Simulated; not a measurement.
Input

```yaml
crystal:
  lattice:
    - [3.24458322, 0.0, 0.0]
    - [-1.62229161, 2.8098914932, 0.0]
    - [0.0, 0.0, 5.1573641137]
  atoms:
    - { symbol: Zr, position: [0.3333333333, 0.6666666667, 0.25] }
    - { symbol: Zr, position: [0.6666666667, 0.3333333333, 0.75] }
hamiltonian:
  xc: r2scan
  pseudopotentials:
    kind: paw
    paw:
      Zr: "pseudopotentials/Zr.paw"
basis:
  ecutwfc: 500
  fft_grid_basis: typed
kpoints:
  mp_grid: { grid: [9, 9, 5], shift: [0, 0, 0] }
magnetization:
  spin_polarized: false
scf:
  occupations: { method: fermi_dirac, width: 0.1 }
  lower_state_search: "off"
output:
  stress: true
```

and its output:

```
Engine: dft, aarch64-unknown-linux-gnu
Pseudopotentials: kind: paw
Pseudopotential: Zr, paw, valence charge 12, recommended cutoff 500 eV (meta_gga) 
Functional definition: r2SCAN
  parameter k0 = 0.174
  parameter k1 = 0.065
  parameter a1 = 4.9479
  exchange = r2scan_x(k0 = k0, k1 = k1, a1 = a1)
  correlation = r2scan_c
Crystal: 2 atoms, lattice volume = 47.019 Å³
Basis set: ecut = 500 eV, 1177 PW (Γ), exchange–correlation on 96×96×160 points (64 copies of the dense FFT grid, shifted against one another)
Bands: 16, of which v1, the nominal top of the filled ones, is band 12 counted from 1 (11 counted from 0)
Symmetry: 24 space group operations
Space group: P63/mmc (ITA 194), of the structure as read, at distance tolerance 3.6e-5 Å
k-points: 36 of 405
Non-local potential: Zr, projectors of the file, l = 0: 3, l = 1: 2, l = 2: 2, l = 3: 2
PAW form: soft (Blöchl's): semilocal exchange-correlation on the pseudo side does not see the compensation charge
PAW frozen core: Zr, regenerated for the run's functional (the file was generated under x = pbe(κ = 0.804, μ = 0.2195149727645171), c = pbe(β = 0.06672455060314922))
PAW one-centre angular grid: Zr, 590 points (default); XC on 160 Gauss nodes
Initial density: superposition of atomic densities (neutral atoms: chi_scale 0, normalization atom), corrected by the library's trained network
Initial wavefunctions: pseudopotential atomic-orbital guess
Functional: x = r2scan, c = r2scan; τ floored in thin density (d = 2e-4 eV/Å³)
SCF iter   1: F=-8390.068041 eV  HF=-8390.017884 eV  |F-HF|=5.02e-2  |Δ(HF+E_count)|=         —  Δρ=7.11e-3  dr2=1.82e-2  dr2_τ=9.72e-3  ethr=1.77e-3  ⟨swp⟩=4.9  Hψ=2607  notcnv=0
SCF iter   2: F=-8390.075080 eV  HF=-8390.075397 eV  |F-HF|=3.16e-4  |Δ(HF+E_count)|=   5.75e-2  Δρ=4.74e-3  dr2=7.87e-3  dr2_τ=4.20e-4  ethr=7.56e-5  ⟨swp⟩=2.0  Hψ=1584  notcnv=0
SCF iter   3: F=-8390.076659 eV  HF=-8390.076543 eV  |F-HF|=1.17e-4  |Δ(HF+E_count)|=   1.15e-3  Δρ=5.85e-4  dr2=1.14e-4  dr2_τ=4.19e-5  ethr=3.28e-5  ⟨swp⟩=2.1  Hψ=1073  notcnv=0
SCF iter   4: F=-8390.076669 eV  HF=-8390.076665 eV  |F-HF|=4.07e-6  |Δ(HF+E_count)|=   1.23e-4  Δρ=2.02e-4  dr2=1.59e-5  dr2_τ=5.84e-7  ethr=4.75e-7  ⟨swp⟩=2.8  Hψ=1192  notcnv=0
SCF iter   5: F=-8390.076671 eV  HF=-8390.076670 eV  |F-HF|=7.80e-7  |Δ(HF+E_count)|=   5.03e-6  Δρ=4.37e-5  dr2=7.13e-7  dr2_τ=3.01e-8  ethr=6.62e-8  ⟨swp⟩=2.5  Hψ=834  notcnv=0
SCF iter   6: F=-8390.076671 eV  HF=-8390.076671 eV  |F-HF|=4.71e-8  |Δ(HF+E_count)|=   8.39e-7  Δρ=1.36e-5  dr2=7.46e-8  dr2_τ=1.83e-9  ethr=4.17e-10  ⟨swp⟩=4.1  Hψ=2046  notcnv=0
SCF 1 converged in 6 iterations: F = -8390.076671 eV  dr2 = 7.46e-8
SCF converged after 6 iterations
Free energy (F): -8390.076671 eV
Harris-Foulkes:  -8390.076671 eV  (|F-HF|=4.71e-8)
Internal energy: -8390.022910 eV  (E = F + TS)
E sigma→0 (E₀):  -8390.049791 eV
Entropy (-TS):   -0.053761 eV (-26.880 meV/atom)
Fermi energy:    13.872227 eV
--- Per-component energies (eV) ---
  E_band       = -216.645558
  E_kinetic    = 663.039639
  E_local      = -1258.389005  (includes V_loc(G=0)·N_el)
  E_nonlocal   = 159.925700
  E_hartree    = 388.229756
  E_xc         = -310.173054
  E_vxc        = -420.390820  (∫ρ·V_xc dr)
  E_paw        = -5942.037408  (= ΣΔE_a)
  E_vpaw       = -162.087523  (= ΣTr[D̂ρ^β])
  E_aug_tail   = 0.000018  (compensation charges beyond the density's cutoff)
  E_vtau       = 24.797012  (kinetic-family band-sum trace: ∫τ·v_τ [+ j·A + Jᵃ·Aᵃ] dr)
  E_ewald      = -2090.289072
  E_core_change = -0.329483  (= ΣΔE_core)
  E_smearing   = -0.053761  (= −TS)
  E_closure    = -0.000000  (closes the sum)
  Σ components = -8390.076671   (vs F -8390.076671, Δ=0.00e0)
--- Stress (GPa, compression-positive) ---
       -0.128359      -0.000000      -0.000000
       -0.000000      -0.128359       0.000000
       -0.000000       0.000000       0.071992
  P = ⅓ Tr σ = -0.0616 GPa (-0.616 kbar)
```

Command:

```sh
dft run input.yaml --threads 2 --pin off --max-ram 5120MiB --backend cpu --events-out ev --progress --plain --runs-dir out
```

On 2 threads of Arm Neoverse V1 (shared host) this took about 2.2 s of wall time and 4.2 s of CPU time, with 0.42 GiB at the peak.
